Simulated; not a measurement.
## Li started in the widest void in α-quartz SiO2, 73 atoms, charge +1

All numbers come from an electronic-structure code (PAW, plane waves, no spin–orbit coupling) at the single k point (¼, ¼, ¼) without its symmetry partners. The atoms were relaxed with PBEsol in a fixed cell; other functionals are single points on those atoms unless said otherwise. The valence top and gap of the host come from its small cell on a dense mesh, with the band extrema sought between the mesh points, lined up by the mean potential, PBEsol gap 5.72 eV, HSE06 gap 7.67 eV. The charge correction uses an assumed dielectric constant of 4.5.

Cell: a = 9.902 Å, b = 9.902 Å, c = 10.886 Å, α = 90.00°, β = 90.00°, γ = 120.00°.

Nearest atoms after relaxation, from the placed atom (for vacancies from the middle of the vacant sites): O at 1.96 Å, O at 1.96 Å, O at 1.98 Å, O at 1.98 Å, Si at 2.57 Å, Si at 2.60 Å, Si at 2.95 Å, Si at 2.96 Å.

Chemical potentials μ are those of reference phases of the elements at zero temperature by the same functional (the usual solids, diamond for C, grey Sn, and the molecules H2, N2, O2, F2, Cl2, Br2 and S8).

| functional | E(defect) − E(host) − Σ nμ + q·E_VBM (eV) | monopole (eV) | alignment (eV) | formation energy at E_F = VBM (eV) | moment (μB) | wall time, shared host |
| --- | --- | --- | --- | --- | --- | --- |
| PBEsol | -4.95 | 0.47 | 0.01 | -4.47 | 0 (no spin) | 37 s on NVIDIA H100 (relaxation) |

Task: Estimate the formation energy and moment that HSE06 gives on these atoms.

Result: -5.68 eV at E_F = VBM (-6.16 eV before the monopole term 0.47 eV and the alignment 0.01 eV), moment 0 (no spin).

HSE06 one-electron levels near the gap (the ten most localised at most), from the host's valence top, not corrected for the charge's images:

| level (eV) | spin | filling | atoms sharing it | element of the atom with most weight |
| --- | --- | --- | --- | --- |
| -0.26 | both | 2.00 | 31.6 | spread |
| -0.25 | both | 2.00 | 38.9 | spread |
| -0.22 | both | 2.00 | 29.9 | spread |
| -0.21 | both | 2.00 | 28.0 | spread |
| -0.16 | both | 2.00 | 38.6 | spread |
| -0.04 | both | 2.00 | 41.7 | spread |
| 0.02 | both | 2.00 | 28.7 | spread |
| 0.03 | both | 2.00 | 33.2 | spread |
| 0.05 | both | 2.00 | 33.8 | spread |
| 0.07 | both | 2.00 | 31.7 | spread |

All elements are taken at their own reference at once; growth conditions shift these energies, within the limits that competing phases set.

One k point and a cell of this size can leave errors of several tenths of an eV in such numbers.
